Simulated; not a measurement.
A relaxation of cell and atoms of Bi2S2O in the borrowed K2Te2Pd type (No. 71) with a plane-wave code, at the level PBEsol. The start is a rough guess from atomic radii.

```yaml
crystal:
  lattice:
    - [-1.7540989, 3.47677291, 4.50266311]
    - [1.7540989, -3.47677291, 4.50266311]
    - [1.7540989, 3.47677291, -4.50266311]
  atoms:
    - { symbol: Bi, position: [0.29905158, 0.79905158, 0.5] }
    - { symbol: Bi, position: [0.70094842, 0.20094842, 0.5] }
    - { symbol: S, position: [0.77921615, 0.5, 0.27921615] }
    - { symbol: S, position: [0.22078385, 0.5, 0.72078385] }
    - { symbol: O, position: [0.0, 0.0, 0.0] }
kpoints:
  mp_grid: { grid: [6, 6, 6] }
hamiltonian:
  xc: pbesol
scf:
  occupations: { method: fermi_dirac, width: 0.03 }
relax:
  f_tol: 0.01
  cell: {}
  max_steps: 120
```

The trajectory has 19 recorded frames, each with positions in Å and forces in eV/Å. The last, and any step after a large change of cell, is solved on a basis re-selected at its cell; pressure is positive in compression.

Step 1: energy 0.0 meV/atom from step 1, largest force component 0.530 eV/Å, pressure -8.39 GPa
```xyz
5
Lattice="-1.7541 3.4768 4.5027 1.7541 -3.4768 4.5027 1.7541 3.4768 -4.5027" Properties=species:S:1:pos:R:3:forces:R:3 pbc="T T T"
Bi    1.7541    0.0000    2.6931    0.0000    0.0000    0.1019
Bi    0.0000    3.4768    1.8096    0.0000    0.0000   -0.1019
S     0.0000    1.9415    4.5027    0.0000   -0.5296    0.0000
S     1.7541    1.5352    0.0000    0.0000    0.5296    0.0000
O     0.0000    0.0000    0.0000    0.0000    0.0000    0.0000
```

Step 2: energy -107.3 meV/atom from step 1, largest force component 0.457 eV/Å, pressure -2.00 GPa
```xyz
5
Lattice="-1.6879 3.4119 4.2834 1.6879 -3.4119 4.2834 1.6879 3.4119 -4.2834" Properties=species:S:1:pos:R:3:forces:R:3 pbc="T T T"
Bi    1.6879    0.0000    2.5601    0.0000    0.0000   -0.1117
Bi    0.0000    3.4119    1.7233    0.0000    0.0000    0.1117
S     0.0000    1.8262    4.2834    0.0000   -0.4568    0.0000
S     1.6879    1.5858    0.0000    0.0000    0.4568    0.0000
O     0.0000    0.0000    0.0000    0.0000    0.0000    0.0000
```

Step 3: energy -145.3 meV/atom from step 1, largest force component 0.610 eV/Å, pressure +3.25 GPa
```xyz
5
Lattice="-1.6732 3.4151 4.0695 1.6732 -3.4151 4.0695 1.6732 3.4151 -4.0695" Properties=species:S:1:pos:R:3:forces:R:3 pbc="T T T"
Bi    1.6732    0.0000    2.4076    0.0000    0.0000   -0.2664
Bi    0.0000    3.4151    1.6620    0.0000    0.0000    0.2664
S     0.0000    1.7732    4.0695    0.0000   -0.6102    0.0000
S     1.6732    1.6419    0.0000    0.0000    0.6102    0.0000
O     0.0000    0.0000    0.0000    0.0000    0.0000    0.0000
```

Step 4: energy -234.6 meV/atom from step 1, largest force component 0.787 eV/Å, pressure +5.81 GPa
```xyz
5
Lattice="-1.7061 3.4676 3.8498 1.7061 -3.4676 3.8498 1.7061 3.4676 -3.8498" Properties=species:S:1:pos:R:3:forces:R:3 pbc="T T T"
Bi    1.7061    0.0000    2.2164    0.0000    0.0000   -0.7873
Bi    0.0000    3.4676    1.6334    0.0000    0.0000    0.7873
S     0.0000    1.6762    3.8498    0.0000   -0.7012    0.0000
S     1.7061    1.7914    0.0000    0.0000    0.7012    0.0000
O     0.0000    0.0000    0.0000    0.0000    0.0000    0.0000
```

Step 5: energy -410.1 meV/atom from step 1, largest force component 1.651 eV/Å, pressure +7.92 GPa
```xyz
5
Lattice="-1.7439 3.5525 3.6272 1.7439 -3.5525 3.6272 1.7439 3.5525 -3.6272" Properties=species:S:1:pos:R:3:forces:R:3 pbc="T T T"
Bi    1.7439    0.0000    1.9851    0.0000    0.0000   -1.6509
Bi    0.0000    3.5525    1.6421    0.0000    0.0000    1.6509
S     0.0000    1.5573    3.6272    0.0000   -0.3828    0.0000
S     1.7439    1.9951    0.0000    0.0000    0.3828    0.0000
O     0.0000    0.0000    0.0000    0.0000    0.0000    0.0000
```

Step 6: energy -637.9 meV/atom from step 1, largest force component 1.801 eV/Å, pressure +8.86 GPa
```xyz
5
Lattice="-1.7818 3.6872 3.4064 1.7818 -3.6872 3.4064 1.7818 3.6872 -3.4064" Properties=species:S:1:pos:R:3:forces:R:3 pbc="T T T"
Bi    1.7818    0.0000    1.7498    0.0000    0.0000   -1.8010
Bi    0.0000    3.6872    1.6567    0.0000    0.0000    1.8010
S     0.0000    1.4870    3.4064    0.0000    0.1878    0.0000
S     1.7818    2.2002    0.0000    0.0000   -0.1878    0.0000
O     0.0000    0.0000    0.0000    0.0000    0.0000    0.0000
```

Step 7: energy -770.7 meV/atom from step 1, largest force component 0.373 eV/Å, pressure +4.18 GPa
```xyz
5
Lattice="-1.8108 3.8595 3.3446 1.8108 -3.8595 3.3446 1.8108 3.8595 -3.3446" Properties=species:S:1:pos:R:3:forces:R:3 pbc="T T T"
Bi    1.8108    0.0000    1.6107    0.0000    0.0000   -0.3726
Bi    0.0000    3.8595    1.7339    0.0000    0.0000    0.3726
S     0.0000    1.5335    3.3446    0.0000   -0.1188    0.0000
S     1.8108    2.3260    0.0000    0.0000    0.1188    0.0000
O     0.0000    0.0000    0.0000    0.0000    0.0000    0.0000
```

Step 8: energy -791.7 meV/atom from step 1, largest force component 0.277 eV/Å, pressure +0.58 GPa
```xyz
5
Lattice="-1.8426 4.0287 3.2540 1.8426 -4.0287 3.2540 1.8426 4.0287 -3.2540" Properties=species:S:1:pos:R:3:forces:R:3 pbc="T T T"
Bi    1.8426    0.0000    1.5626    0.0000    0.0000    0.0245
Bi    0.0000    4.0287    1.6915    0.0000    0.0000   -0.0245
S     0.0000    1.6111    3.2540    0.0000   -0.2774    0.0000
S     1.8426    2.4176    0.0000    0.0000    0.2774    0.0000
O     0.0000    0.0000    0.0000    0.0000    0.0000    0.0000
```

Step 9: energy -796.1 meV/atom from step 1, largest force component 0.054 eV/Å, pressure -0.06 GPa
```xyz
5
Lattice="-1.8337 4.0210 3.3030 1.8337 -4.0210 3.3030 1.8337 4.0210 -3.3030" Properties=species:S:1:pos:R:3:forces:R:3 pbc="T T T"
Bi    1.8337    0.0000    1.5759    0.0000    0.0000   -0.0064
Bi    0.0000    4.0210    1.7271    0.0000    0.0000    0.0064
S     0.0000    1.5742    3.3030    0.0000   -0.0537    0.0000
S     1.8337    2.4468    0.0000    0.0000    0.0537    0.0000
O     0.0000    0.0000    0.0000    0.0000    0.0000    0.0000
```

Step 10: energy -796.4 meV/atom from step 1, largest force component 0.050 eV/Å, pressure +0.06 GPa
```xyz
5
Lattice="-1.8281 4.0350 3.3008 1.8281 -4.0350 3.3008 1.8281 4.0350 -3.3008" Properties=species:S:1:pos:R:3:forces:R:3 pbc="T T T"
Bi    1.8281    0.0000    1.5731    0.0000    0.0000    0.0499
Bi    0.0000    4.0350    1.7277    0.0000    0.0000   -0.0499
S     0.0000    1.5724    3.3008    0.0000   -0.0158    0.0000
S     1.8281    2.4626    0.0000    0.0000    0.0158    0.0000
O     0.0000    0.0000    0.0000    0.0000    0.0000    0.0000
```

Step 11: energy -796.4 meV/atom from step 1, largest force component 0.013 eV/Å, pressure +0.03 GPa
```xyz
5
Lattice="-1.8255 4.0412 3.3012 1.8255 -4.0412 3.3012 1.8255 4.0412 -3.3012" Properties=species:S:1:pos:R:3:forces:R:3 pbc="T T T"
Bi    1.8255    0.0000    1.5763    0.0000    0.0000    0.0130
Bi    0.0000    4.0412    1.7249    0.0000    0.0000   -0.0130
S     0.0000    1.5723    3.3012    0.0000    0.0024    0.0000
S     1.8255    2.4689    0.0000    0.0000   -0.0024    0.0000
O     0.0000    0.0000    0.0000    0.0000    0.0000    0.0000
```

Step 12: energy -796.4 meV/atom from step 1, largest force component 0.001 eV/Å, pressure -0.01 GPa
```xyz
5
Lattice="-1.8247 4.0437 3.3016 1.8247 -4.0437 3.3016 1.8247 4.0437 -3.3016" Properties=species:S:1:pos:R:3:forces:R:3 pbc="T T T"
Bi    1.8247    0.0000    1.5776    0.0000    0.0000    0.0008
Bi    0.0000    4.0437    1.7240    0.0000    0.0000   -0.0008
S     0.0000    1.5735    3.3016    0.0000   -0.0007    0.0000
S     1.8247    2.4702    0.0000    0.0000    0.0007    0.0000
O     0.0000    0.0000    0.0000    0.0000    0.0000    0.0000
```

Step 13: energy -807.2 meV/atom from step 1, largest force component 0.001 eV/Å, pressure +0.63 GPa
```xyz
5
Lattice="-1.8247 4.0437 3.3016 1.8247 -4.0437 3.3016 1.8247 4.0437 -3.3016" Properties=species:S:1:pos:R:3:forces:R:3 pbc="T T T"
Bi    1.8247    0.0000    1.5776    0.0000    0.0000    0.0014
Bi    0.0000    4.0437    1.7240    0.0000    0.0000   -0.0014
S     0.0000    1.5735    3.3016    0.0000   -0.0008    0.0000
S     1.8247    2.4702    0.0000    0.0000    0.0008    0.0000
O     0.0000    0.0000    0.0000    0.0000    0.0000    0.0000
```

Step 14: energy -808.5 meV/atom from step 1, largest force component 0.009 eV/Å, pressure +0.07 GPa
```xyz
5
Lattice="-1.8204 4.0958 3.2916 1.8204 -4.0958 3.2916 1.8204 4.0958 -3.2916" Properties=species:S:1:pos:R:3:forces:R:3 pbc="T T T"
Bi    1.8204    0.0000    1.5786    0.0000    0.0000    0.0093
Bi    0.0000    4.0958    1.7130    0.0000    0.0000   -0.0093
S     0.0000    1.5874    3.2916    0.0000   -0.0037    0.0000
S     1.8204    2.5084    0.0000    0.0000    0.0037    0.0000
O     0.0000    0.0000    0.0000    0.0000    0.0000    0.0000
```

Step 15: energy -808.6 meV/atom from step 1, largest force component 0.005 eV/Å, pressure -0.08 GPa
```xyz
5
Lattice="-1.8158 4.1217 3.2880 1.8158 -4.1217 3.2880 1.8158 4.1217 -3.2880" Properties=species:S:1:pos:R:3:forces:R:3 pbc="T T T"
Bi    1.8158    0.0000    1.5811    0.0000    0.0000   -0.0048
Bi    0.0000    4.1217    1.7069    0.0000    0.0000    0.0048
S     0.0000    1.5938    3.2880    0.0000   -0.0035    0.0000
S     1.8158    2.5279    0.0000    0.0000    0.0035    0.0000
O     0.0000    0.0000    0.0000    0.0000    0.0000    0.0000
```

Step 16: energy -808.6 meV/atom from step 1, largest force component 0.001 eV/Å, pressure 0.00 GPa
```xyz
5
Lattice="-1.8157 4.1154 3.2899 1.8157 -4.1154 3.2899 1.8157 4.1154 -3.2899" Properties=species:S:1:pos:R:3:forces:R:3 pbc="T T T"
Bi    1.8157    0.0000    1.5809    0.0000    0.0000    0.0006
Bi    0.0000    4.1154    1.7090    0.0000    0.0000   -0.0006
S     0.0000    1.5916    3.2899    0.0000    0.0012    0.0000
S     1.8157    2.5238    0.0000    0.0000   -0.0012    0.0000
O     0.0000    0.0000    0.0000    0.0000    0.0000    0.0000
```

Step 17: energy -808.9 meV/atom from step 1, largest force component 0.001 eV/Å, pressure +0.02 GPa
```xyz
5
Lattice="-1.8157 4.1154 3.2899 1.8157 -4.1154 3.2899 1.8157 4.1154 -3.2899" Properties=species:S:1:pos:R:3:forces:R:3 pbc="T T T"
Bi    1.8157    0.0000    1.5809    0.0000    0.0000    0.0007
Bi    0.0000    4.1154    1.7090    0.0000    0.0000   -0.0007
S     0.0000    1.5916    3.2899    0.0000    0.0014    0.0000
S     1.8157    2.5238    0.0000    0.0000   -0.0014    0.0000
O     0.0000    0.0000    0.0000    0.0000    0.0000    0.0000
```

Step 18: energy -808.9 meV/atom from step 1, largest force component 0.001 eV/Å, pressure 0.00 GPa
```xyz
5
Lattice="-1.8155 4.1176 3.2891 1.8155 -4.1176 3.2891 1.8155 4.1176 -3.2891" Properties=species:S:1:pos:R:3:forces:R:3 pbc="T T T"
Bi    1.8155    0.0000    1.5810    0.0000    0.0000   -0.0009
Bi    0.0000    4.1176    1.7081    0.0000    0.0000    0.0009
S     0.0000    1.5923    3.2891    0.0000    0.0001    0.0000
S     1.8155    2.5253    0.0000    0.0000   -0.0001    0.0000
O     0.0000    0.0000    0.0000    0.0000    0.0000    0.0000
```

Step 19: energy -808.9 meV/atom from step 1, largest force component 0.001 eV/Å, pressure 0.00 GPa
```xyz
5
Lattice="-1.8155 4.1176 3.2891 1.8155 -4.1176 3.2891 1.8155 4.1176 -3.2891" Properties=species:S:1:pos:R:3:forces:R:3 pbc="T T T"
Bi    1.8155    0.0000    1.5810    0.0000    0.0000   -0.0009
Bi    0.0000    4.1176    1.7081    0.0000    0.0000    0.0009
S     0.0000    1.5923    3.2891    0.0000    0.0001    0.0000
S     1.8155    2.5253    0.0000    0.0000   -0.0001    0.0000
O     0.0000    0.0000    0.0000    0.0000    0.0000    0.0000
```

The walk took 16 steps and changed the volume by -10.5 %. The last SCF, on a fresh basis, lies 809 meV an atom below the first. At the end: it is orthorhombic, Immm (No. 71); conventional cell a = 3.631 Å, b = 6.578 Å, c = 8.235 Å, 19.67 Å³ an atom. Bi is surrounded by 2 O at 2.41 Å and 6 S at 2.96–2.98 Å and 1 Bi at 3.16 Å; S is surrounded by 6 Bi at 2.96–2.98 Å and 2 O at 3.11 Å; O is surrounded by 4 Bi at 2.41 Å and 4 S at 3.11 Å.

Run as `dft run input.yaml --threads 2 --pin off --max-ram 2211MiB --backend cpu --events-out ev --progress --plain --runs-dir out`.

**Question.** It ran on 2 threads of Intel(R) Xeon(R) Platinum 8488C (Sapphire Rapids), on a shared host. About how long did it take, and what peak of host memory did it reach?

**Answer.** About 52 s, with a peak of 0.53 GiB.

The cell comes from a prototype generator: it can be a known phase or a hypothetical one. Spin polarisation is off.

Overlapping bands make a metal at that level, for which these meshes are coarse; small forces, stresses and energy differences are uncertain. A small overlap in a semilocal functional can be an artefact that a hybrid or GW lifts.
